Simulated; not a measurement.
A run of the program is set up as follows.

The input input.yaml:

```yaml
crystal:
  lattice:
    - [3.19461, 0.0, 0.0]
    - [0.0, 3.19461, 0.0]
    - [0.0, 0.0, 3.19461]
  atoms:
    - { symbol: Ti, position: [0.5, 0.5, 0.5] }
    - { symbol: As, position: [0.0, 0.0, 0.0] }
kpoints:
  mp_grid: { grid: [8, 8, 8] }
scf:
  occupations: { method: fermi_dirac, width: 0.05 }
hamiltonian:
  xc: pbe
  pseudopotentials: { kind: all_electron, datasets: crystal }
output:
  forces: true
  stress: true
  eigenvalues: true
  efg: {}
  elf: true
  volumetric_format: npy
```

Potentials or basis: all-electron PAW datasets made for the crystal.

Run with:

```bash
$ dft run input.yaml --threads 1 --pin off --max-ram 3072MiB --backend cpu --events-out ev --progress --plain --runs-dir out
```

Question: Predict the band gap on the k mesh.

Answer: None (metal or under the smearing width).

Question: What does it give for the pressure?

Answer: -0.2 GPa.

Run time: the run behind this (2 atoms in its input) took 17 s of wall time on one thread of Intel Xeon at 2.5 GHz (Skylake/Cascade Lake), with a peak memory of 0.47 GiB. The host was shared, and the program was a development build.
